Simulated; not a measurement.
## Guessed and relaxed cells of GeSb2Te4

Recipe of this trial structure of GeSb2Te4: species swapped into a database cell of Bi2Te4Pb (R-3m, No. 166), with Sb on the Bi sites and Ge on the Pb sites. Lengths were set from tabulated atomic sizes, so they are only a guess.

POSCAR.start

```
Ge Sb Te
1.0
     2.18910    1.26388   14.27675
    -2.18910    1.26388   14.27675
     0.00000   -2.52776   14.27675
Ge Sb Te
1 2 4
Direct
  0.00000 0.00000 0.00000
  0.42465 0.42465 0.42465
  0.57535 0.57535 0.57535
  0.12954 0.12954 0.12954
  0.28854 0.28854 0.28854
  0.71146 0.71146 0.71146
  0.87046 0.87046 0.87046
```

Computed with an electronic-structure code, DFT PBE, scalar-relativistic, plane waves, PAW. Cutoff 420 eV, Gaussian smearing, Γ-centred meshes. Cell and atoms relax first on a coarse mesh, the cell is then made exact in the group found at 0.06 to 0.08 Å, and last on a converged mesh; the steps can't lower the symmetry of their start. No spin polarisation.

POSCAR.end

```
Ge Sb Te
1.0
     2.15413    1.24369   14.09883
    -2.15413    1.24369   14.09883
     0.00000   -2.48737   14.09883
Ge Sb Te
1 2 4
Direct
  0.00000 0.00000 0.00000
  0.42139 0.42139 0.42139
  0.57861 0.57861 0.57861
  0.12840 0.12840 0.12840
  0.29316 0.29316 0.29316
  0.70684 0.70684 0.70684
  0.87160 0.87160 0.87160
```

The symmetry stays R-3m (No. 166). The volume per atom shrinks by 4.4 %, from 33.9 to 32.4 Å³. The shortest distance goes from 3.01 Å (Sb–Te) to 3.01 Å (Ge–Te).

* Volume per atom: 32.4 Å³
* Density: 6.1 g/cm³
* Formation energy: −0.117 eV/atom
* Gap on the 12×12×12 mesh of the 7-atom cell: 0.49 eV

Formation energies are uncorrected and refer to the elements' standard structures at the same level. Whether it is stable depends on the other phases of the system, which aren't compared here.

The last run used Gaussian smearing of 0.02 eV. No dispersion correction is applied, so the spacing and binding between layers, chains or molecules are poorly described. Spin–orbit coupling, which can matter for Sb and Te, is left out. Kohn–Sham gaps at this level usually fall short of measured ones. The missing spin–orbit coupling can work the other way here. The reference form of Te is held partly by dispersion forces, which this level lacks. Symmetry constrained the relaxation, so the result can be a saddle point.

Time and hardware: of two of the runs behind this (PBE cell relaxation; inputs of 7 atoms), the shorter needed 86 s of wall time and the longer 11 min, on one thread of Intel Xeon at 2.7 GHz. Launch command: `dft run input.yaml --threads 1 --pin off --max-ram 2560MiB --backend cpu --events-out ev --progress --plain --runs-dir out`. The hosts were shared, and the program was a development build.
